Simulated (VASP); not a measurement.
**A VASP 6.6.1 single-point calculation on LiBr**

INCAR

```
SIGMA = 0.01
PREC = Accurate
NELM = 55
LCHARG = .FALSE.
IBRION = -1
ALGO = Normal
METAGGA = R2SCAN
NBANDS = 12
ISIF = 2
NSW = 0
ENCUT = 520
ISMEAR = 0
EDIFF = 1E-7
LREAL = .FALSE.
LWAVE = .FALSE.
LASPH = .TRUE.
```

KPOINTS

```
KPOINTS created by Atomic Simulation Environment
0
Gamma
8 8 8
0 0 0
```

POSCAR

```
Li Br
 1.0000000000000000
     2.8491480000000000    0.0000000000000000    2.8491480000000000
     0.0000000000000000    2.8491480000000000    2.8491480000000000
     2.8491480000000000    2.8491480000000000    0.0000000000000000
 Li  Br
   1   1
Cartesian
  0.0000000000000000  0.0000000000000000  0.0000000000000000
  2.8491480000000000  2.8491480000000000  2.8491480000000000
```

The recommended PBE PAW datasets give the neutral cell 10 valence electrons.

Command

```
mpirun -np 1 vasp_std
```

Standard output (part)

```
|     EEEEEEE  RRRRRR   RRRRRR   OOOOOOO  RRRRRR      ###     ###     ###     |
|     E        R     R  R     R  O     O  R     R     ###     ###     ###     |
|     E        R     R  R     R  O     O  R     R     ###     ###     ###     |
|     EEEEE    RRRRRR   RRRRRR   O     O  RRRRRR       #       #       #      |
|     E        R    R   R    R   O     O  R    R      ###     ###     ###     |
|     EEEEEEE  R     R  R     R  OOOOOOO  R     R     ###     ###     ###     |
|     ERROR: the triple product of the basis vectors is negative exchange     |
|     two basis vectors                                                       |
|       ---->  I REFUSE TO CONTINUE WITH THIS SICK JOB ... BYE!!! <----       |
```

VASP stopped before the first electronic step.

Q: Find the fault in these files.

A: Left-handed cell vectors. VASP stopped before the first electronic step.

Cost: the VASP run behind this (2 atoms in its input) lasted 0.8 s of wall time on one MPI rank of Intel Xeon Platinum 8488C. The host was shared, so the time is rough.
